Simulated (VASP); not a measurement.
# CuI: G0W0 on PBE, by tags set and frequency points

CuI, F-43m (no. 216), 2 atoms in the cell. PBE, GW; PAW potentials I_GW, Cu_GW (PBE set).

| Tags set | Frequency points | Quasiparticle gap on the mesh (eV) | Gap of the starting point on the mesh (eV) | Quasiparticle gap at the zone centre (eV) | Starting gap at the zone centre (eV) | Correction of the gap between the band edges on the mesh (eV) | Time (s) |
|---|---|---|---|---|---|---|---|
| NOMEGA = 48, OMEGAMAX left out | 48 | 2.15 | 1.11 | 2.15 | 1.11 | 1.04 | 50 |
| NOMEGA = 48, OMEGAMAX = 30 | 48 | 2.27 | 1.11 | 2.27 | 1.11 | 1.16 | 48 |
| NOMEGA = 96, OMEGAMAX left out | 96 | 2.11 | 1.11 | 2.11 | 1.11 | 1.00 | 50 |
| NOMEGA = 96, OMEGAMAX = 30 | 96 | 2.15 | 1.11 | 2.15 | 1.11 | 1.05 | 48 |
| NOMEGA = 96, OMEGAMAX = 20 | 96 | 2.12 | 1.11 | 2.12 | 1.11 | 1.01 | 49 |
| NOMEGA = 96, OMEGAMAX = 60 | 96 | 2.27 | 1.11 | 2.27 | 1.11 | 1.16 | 49 |
| NOMEGA = 200, OMEGAMAX left out | 200 | 2.10 | 1.11 | 2.10 | 1.11 | 0.99 | 52 |
| NOMEGA = 200, OMEGAMAX = 30 | 200 | 2.10 | 1.11 | 2.10 | 1.11 | 0.99 | 51 |

Limits: spin-orbit coupling is left out, which can change the gap by several tenths of an eV or more with I; the gaps are those between levels on the mesh, so a band edge that lies off it isn't seen.

## Input of the first row

INCAR.step1:
```
SYSTEM = CuI
ALGO = Normal ; EDIFF = 1E-8
ENCUT = 500 ; GGA = PE
ISMEAR = 0 ; KPAR = 4
LASPH = .TRUE. ; LCHARG = .FALSE.
LREAL = .FALSE. ; LWAVE = .TRUE.
NELM = 150 ; PREC = Accurate
SIGMA = 0.05
```

INCAR.step2, as INCAR.step1 but for:
```
- ALGO = Normal
- NELM = 150
+ ALGO = Exact
+ ISTART = 1
+ LOPTICS = .TRUE.
+ NBANDS = 196
+ NELM = 1
```

INCAR.step3:
```
SYSTEM = CuI
ALGO = EVGW0 ; ENCUT = 500
ENCUTGW = 130 ; GGA = PE
ISMEAR = 0 ; ISTART = 1
KPAR = 4 ; LASPH = .TRUE.
LCHARG = .FALSE. ; LREAL = .FALSE.
LWAVE = .FALSE. ; NBANDS = 196
NBANDSGW = 13 ; NELMGW = 1
NOMEGA = 48 ; PREC = Accurate
PRECFOCK = Fast ; SIGMA = 0.05
```

KPOINTS:
```
k-points
0
Gamma
  4 4 4
```

POSCAR:
```
CuI
1.0
    0.0000000000      3.0315000000      3.0315000000
    3.0315000000      0.0000000000      3.0315000000
    3.0315000000      3.0315000000      0.0000000000
I Cu
1 1
Direct
    0.0000000000      0.0000000000      0.0000000000
    0.7500000000      0.7500000000      0.7500000000
```

Commands (each step's output is kept before the next begins):
```
cat potpaw_PBE.64/I_GW/POTCAR potpaw_PBE.64/Cu_GW/POTCAR > POTCAR
cp INCAR.step1 INCAR
mpirun -np 4 vasp_std > vasp.out
cp INCAR.step2 INCAR
mpirun -np 4 vasp_std > vasp.out
cp INCAR.step3 INCAR
mpirun -np 4 vasp_std > vasp.out
```

Changes of the last row against the first:
```
(step 3)
- NOMEGA = 48
+ NOMEGA = 200
+ OMEGAMAX = 30
```

VASP 6.6.1 took 50 s on 4 cores (Intel Xeon 6975P-C (Granite Rapids)), a shared host.
